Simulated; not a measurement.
All numbers below come from DFT PBE, scalar-relativistic, plane waves, PAW. All cells share a 420 eV cutoff and Γ-centred k meshes spaced at most about 0.3 Å⁻¹ (about 0.25 or finer for metals, 2π included). Spin is collinear in cells that carry moments; the others ran without spin or lost their moments.

Formation energies are uncorrected and refer to the elements' standard structures at the same level.

Temperature and zero-point effects are left out. The comparison covers the computed candidates alone. The reference form of Se is held partly by dispersion forces, which this level lacks.

A search for NbIn2Se3 gave 8 distinct relaxed structures. Coordination counts Se atoms around In and Nb (those within 1.25 times the shortest such distance or 1.15 times the sum of covalent radii, 1.27 where that leaves under three; the shortest distance is added where it exceeds 1.18 times the sum of covalent radii). Cells relaxed within their symmetry can be saddle points.

Task: What is the best candidate for NbIn2Se3?

Result: The one with space group Pmn2_1 (No. 31), reached from: a relaxed cell, shaken at random and relaxed again. It has a = 3.639 Å, b = 14.290 Å, c = 6.063 Å, 26.3 Å³/atom, no gap on the mesh. Nb is surrounded by 6 Se at 2.61–2.65 Å; around In on its first site lie 5 Se at 3.04–3.24 Å, 2 In at 3.28 Å and 2 In at 3.64 Å; In on its second site is surrounded by 3 Se at 2.79–2.84 Å, 2 In at 3.28 Å and 1 Se at 3.29 Å; Se on its first site is surrounded by 3 Nb at 2.61–2.65 Å and 2 In at 3.24 Å; 2 more sites not described. Its energy over the elements is −0.57 eV/atom. A negative formation energy is needed for stability but isn't enough: competing phases decide. An observed structure of this formula, if there is one, may be missing.

```cif
data_structure
_symmetry_space_group_name_H-M 'Pmn2_1'
_symmetry_Int_Tables_number 31
_cell_length_a 3.6388
_cell_length_b 14.2897
_cell_length_c 6.0627
_cell_angle_alpha 90.000
_cell_angle_beta 90.000
_cell_angle_gamma 90.000
_cell_volume 315.24
loop_
_atom_site_label
_atom_site_type_symbol
_atom_site_symmetry_multiplicity
_atom_site_Wyckoff_symbol
_atom_site_fract_x
_atom_site_fract_y
_atom_site_fract_z
_atom_site_occupancy
Nb1 Nb 2 a 0.00000 0.49961 0.05759 1
In1 In 2 a 0.50000 0.78487 0.20681 1
In2 In 2 a 0.00000 0.93232 0.49347 1
Se1 Se 2 a 0.00000 0.61476 0.39116 1
Se2 Se 2 a 0.50000 0.61535 0.89755 1
Se3 Se 2 a 0.50000 0.08392 0.45171 1
```

Task: How much higher is the P6/mmm structure with 28.2 Å³/atom and coordination Nb 12 from 4.1 Å, In 6 (reached from: LaGe2Ir3 type (P6/mmm))?

Result: 1.16 eV/atom. It has no gap on its mesh. It has parallel moments up to 3.2 μB.

Task: How much higher is the P6/mmm structure with 38.6 Å³/atom and coordination Nb 6, In 6 from 4.0 Å (reached from: random cell)?

Result: 0.95 eV/atom. It has no gap on its mesh.
